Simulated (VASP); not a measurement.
# SiC2N4: electric field gradients with PBE

Crystal: SiC2N4.

```xyz
14
Lattice="6.1885 0.0000 0.0000 0.0000 6.1885 0.0000 0.0000 0.0000 6.1885" Properties=species:S:1:pos:R:3 pbc="T T T"
Si    0.0000    0.0000    0.0000
Si    3.0943    3.0943    3.0943
C     4.6414    4.6414    4.6414
C     4.6414    1.5471    1.5471
C     1.5471    1.5471    4.6414
C     1.5471    4.6414    1.5471
N     5.3018    5.3018    5.3018
N     3.9809    2.2076    2.2076
N     0.8867    0.8867    5.3018
N     2.2076    3.9809    2.2076
N     5.3018    0.8867    0.8867
N     3.9809    3.9809    3.9809
N     0.8867    5.3018    0.8867
N     2.2076    2.2076    3.9809
```

The cell comes from a database or a generator and needn't be the stable form of this composition.

```
Program                : VASP 6.6.1
Task                   : electric field gradients
Functional             : PBE
Potentials or basis    : VASP PAW PBE potentials, release 64 (Si, C, N)
Cutoff                 : 520 eV
k mesh                 : 6 × 6 × 6
Occupations            : fermi-dirac, width 0.02 eV
Spin                   : no spin polarisation
Dipole correction      : no
Further INCAR settings : ALGO = Fast; EDIFF = 1e-08; NBANDS = 45
```

```yaml
Pressure: 38.3 GPa
Largest_force: 0.394 eV/Å
Band_gap_on_the_k_mesh: 4.18 eV, direct
```

Forces in eV/Å, atoms in the order of the input:
```
Si   0.000  0.000  0.000
Si   0.000  0.000  0.000
C    0.000  0.000  0.000
C    0.000  0.000  0.000
C    0.000  0.000  0.000
C    0.000  0.000  0.000
N    0.227  0.227  0.227
N   -0.227  0.227  0.227
N   -0.227 -0.227  0.227
N    0.227 -0.227  0.227
N    0.227 -0.227 -0.227
N   -0.227 -0.227 -0.227
N   -0.227  0.227 -0.227
N    0.227  0.227 -0.227
```

Levels at points of the mesh, in eV from the valence-band top:
```csv
k point,band 28,band 29,band 30,band 31,band 32,band 33,band 34,band 35,band 36,band 37
"(0.00, 0.00, 0.00)",-2.14,-2.14,0.00,0.00,0.00,4.18,4.90,4.90,4.90,5.78
"(0.50, 0.00, 0.00)",-1.66,-1.09,-1.09,-0.63,-0.63,5.13,5.13,5.53,5.53,5.70
"(0.50, 0.50, 0.00)",-1.58,-1.13,-1.13,-0.65,-0.65,5.25,5.25,5.54,5.54,6.43
"(0.50, 0.50, 0.50)",-2.09,-2.09,-0.03,-0.03,-0.03,4.73,4.73,4.73,5.83,5.83
```

Electric field gradients, principal values (V/Å²):
```
atom     Vxx     Vyy      Vzz
1 Si   0.000   0.000    0.000
2 Si   0.000   0.000    0.000
 3 C  27.855  27.855  -55.710
 4 C  27.855  27.855  -55.710
 5 C  27.855  27.855  -55.710
 6 C  27.855  27.855  -55.710
 7 N  -3.048  -3.048    6.097
 8 N  -3.048  -3.048    6.097
 9 N  -3.048  -3.048    6.097
10 N  -3.048  -3.048    6.097
11 N  -3.048  -3.048    6.097
12 N  -3.048  -3.048    6.097
13 N  -3.048  -3.048    6.097
14 N  -3.048  -3.048    6.097
```

It took 4.5 min on 1 thread of Intel(R) Xeon(R) Platinum 8488C (Sapphire Rapids), on a shared host, peak memory 0.4 GiB.

Caveat: the pressure on the cell as given is tens of GPa; the standard files for N, O and F lose accuracy on very short bonds. A k mesh can miss the band edges.
